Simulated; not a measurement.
## Calculated field gradients at the nuclei for SiO2

The cell is a COD entry (perhaps calculated rather than measured), ions relaxed with PBE at fixed cell.

```
CELL_PARAMETERS angstrom
-2.05770 2.21005 7.78620
2.05770 -2.21005 7.78620
2.05770 2.21005 -7.78620
ATOMIC_POSITIONS crystal
Si 0.56082 0.81082 0.75000
Si 0.93918 0.68918 0.25000
Si 0.81266 0.06266 0.75000
Si 0.68734 0.43734 0.25000
O 0.69408 0.36795 0.80559
O 0.06236 0.88849 0.69441
O 0.80592 0.61151 0.67387
O 0.43764 0.13205 0.82613
O 0.25000 0.57243 0.32243
O 0.75000 0.92757 0.17757
O 0.55633 0.75000 0.30633
O 0.94367 0.25000 0.19367
```

Atoms are numbered from 1 in the order listed; like atoms form one site, named after its first atom.

Computed with an electronic-structure code: DFT, r2SCAN, plane waves and PAW, scalar-relativistic, 500 eV cutoff, Γ-centred 7×7×7 k-points, Fermi–Dirac smearing 0.02 eV.

V_zz is the principal component of the electric field gradient with the largest magnitude, η = (V_xx − V_yy)/V_zz and C_Q = eQV_zz/h.

17O: I = 5/2, Q = -25.58 mb. Quadrupole moments are those of Pyykkö's year-2017 table.

```json
{"site": "Si1", "atoms (order as listed)": "1, 2", "first shell": "4 O at 1.63–1.65 Å", "V_xx, V_yy, V_zz (10²¹ V/m²)": "-0.34, -0.94, 1.27", "η": "0.47", "C_Q (MHz)": "–"}
{"site": "Si3", "atoms (order as listed)": "3, 4", "first shell": "4 O at 1.64–1.66 Å", "V_xx, V_yy, V_zz (10²¹ V/m²)": "-2.18, -2.42, 4.59", "η": "0.05", "C_Q (MHz)": "–"}
{"site": "O5", "atoms (order as listed)": "5, 6, 7, 8", "first shell": "2 Si at 1.64–1.65 Å, angle 120°", "V_xx, V_yy, V_zz (10²¹ V/m²)": "-1.28, -7.46, 8.74", "η": "0.71", "C_Q (MHz)": "-5.41"}
{"site": "O9", "atoms (order as listed)": "9, 10", "first shell": "2 Si at 1.63 Å, angle 127°", "V_xx, V_yy, V_zz (10²¹ V/m²)": "-1.99, -6.71, 8.70", "η": "0.54", "C_Q (MHz)": "-5.38"}
{"site": "O11", "atoms (order as listed)": "11, 12", "first shell": "2 Si at 1.66 Å, angle 118°", "V_xx, V_yy, V_zz (10²¹ V/m²)": "-0.70, -8.59, 9.29", "η": "0.85", "C_Q (MHz)": "-5.75"}
```

At O5 and O9 V_zz runs parallel to the line that joins its two neighbours (within 8°) in each case.

Si has no stable isotope with a ground-state quadrupole moment in the table, so no C_Q is given.

The largest force is 0.5 eV/Å, so the atoms aren't at the calculated equilibrium and relaxing them would move these values.

Hardware: 1 thread of AMD EPYC 9R45 96-Core Processor (Zen 5) (x86_64; 4 cores open to the job, memory cap 3.0 GiB, no GPU), a shared host with a load of 0.6 a core. Wall time 33 s, CPU time 33 s, peak memory 0.87 GiB.
